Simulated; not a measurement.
Two states of Li₄MnO₆

```yaml
crystal:
  lattice:
    - [2.44287, 4.17782, -0.05185]
    - [2.49600, -4.20853, 0.01298]
    - [1.70672, 0.02564, -4.73252]
  atoms:
    - { symbol: Mn, position: [0.15018, 0.80427, 0.00986] }
    - { symbol: Li, position: [0.51413, 0.51712, 0.98895] }
    - { symbol: Li, position: [0.99833, 0.97492, 0.50858] }
    - { symbol: Li, position: [0.66938, 0.36973, 0.49238] }
    - { symbol: Li, position: [0.35654, 0.66468, 0.51266] }
    - { symbol: O, position: [0.20962, 0.21934, 0.80067] }
    - { symbol: O, position: [0.79092, 0.79576, 0.19656] }
    - { symbol: O, position: [0.54572, 0.93311, 0.80750] }
    - { symbol: O, position: [0.08180, 0.42567, 0.21189] }
    - { symbol: O, position: [0.44815, 0.07945, 0.21330] }
    - { symbol: O, position: [0.92024, 0.55451, 0.79114] }
```

Method: r2SCAN, with U_eff = 1.3 eV on Mn d (all-electron-ortho-atomic projectors); PAW, plane waves to 500 eV, 5×5×4 (shifted by 0.5, 0, 0.5 steps) mesh, fermi-dirac occupations (width 0.1 eV), atoms fixed. The cell carries a charge of +2 e on a uniform background.

State A: Mn1 up, O6 down, O7 down, O8 down, O9 down, O10 down, O11 down (collinear spin). State B: Mn1 down, O6 down, O7 up, O8 up, O9 up, O10 up, O11 up (collinear spin).

Q: Compare the two self-consistent states.

A: State A is lower by 15.2 meV an atom at zero smearing; in free energy at this smearing B lies +16.8 meV an atom from A.

| state | free energy (meV/atom) | largest moment in a small sphere (μB) | net moment (μB/cell) | gap on mesh (eV) | pressure (GPa) | largest force (eV/Å) |
| --- | --- | --- | --- | --- | --- | --- |
| A | 0.0 | 2.12 | 3.00 | 0.10 (under the smearing) | n/a | 1.61 |
| B | 16.8 | 2.05 | 1.00 | 0.29 | n/a | 1.45 |

Origin: a cell with a point defect, so it need not be a known compound. Caveats: another magnetic order, which this cell may not hold, can open a gap; the k mesh is coarse if the cell is a metal; atoms or cell far from equilibrium; charged cell with a uniform background; the gap is not wide against the smearing.

Run times: of two timed runs behind this (inputs of 11 atoms), the shorter needed 1.9 min of wall time and the longer 2.2 min, on 2 threads (processor not recorded). The program was a development build.
